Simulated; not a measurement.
## ScOs$_{3}$, a known structure type with other elements, at an estimated volume

```
CELL_PARAMETERS angstrom
0.00000 0.00000 4.83314
2.76578 0.00000 0.00000
1.38289 4.49887 -2.41657
ATOMIC_POSITIONS crystal
Sc 0.98100 0.00000 0.00000
Os 0.50000 0.50000 0.00000
Os 0.06200 0.24550 0.50900
Os 0.55300 0.75450 0.49100
```

The numbers come from plane-wave PAW DFT: PBE, non-collinear spin, 420 eV, 7×7×7 Γ-centred k points, cold occupations (width 0.2148 eV). Nothing was relaxed.

The state carries no moments; the state need not be the lowest.

Describe some of the short contacts.

Sc–Os at 2.71 Å: least valence density 0.31 e/Å³ and ELF 0.19 there. Os–Os at 2.73 Å: least valence density 0.46 e/Å³ and ELF 0.43 there. Sc–Sc at 2.77 Å: least valence density 0.14 e/Å³ and ELF 0.05 there. These are pseudo-fields; inside the PAW spheres they differ from the all-electron ones.

Is the cell too large or too small?

The pressure is 4.3 GPa (compression positive), so with the atoms held at these fractions the cell would first expand; the forces are large, so a full relaxation may end otherwise. The principal stresses 2.2, 3.8, 7.0 GPa differ, so its shape would change too.

Where is the largest force?

The largest is on Os3 (and as large on other atoms): 1.12 eV/Å, components (0.00, 1.09, 0.28). It makes 50° with the line to a nearest neighbour, Sc1 at 2.71 Å.

How is the charge shared?

Bader charges in e: Sc +1.40, Os -0.54 to -0.43. In the mean Sc gives up most and Os takes most.

What is the formation energy?

-0.01 eV an atom against the elements' usual phases (free molecules for gases, crystals otherwise, with no correction for O₂ or N₂), too near zero to call. Relaxing would lower it.

What happens at the Fermi level?

It is a metal, with about 3.8 states/eV a cell as the mean within 0.25 eV of the Fermi level, mostly Os d (76 %) and Sc d (13 %).

Origin: a known structure type with other elements, at an estimated volume, so it need not be a known compound. Caveats: the k mesh is coarse if the cell is a metal; wide smearing.

Run time: the run behind this (4 atoms in its input) took 2.5 min on 2 threads (processor not recorded). The program was a development build.
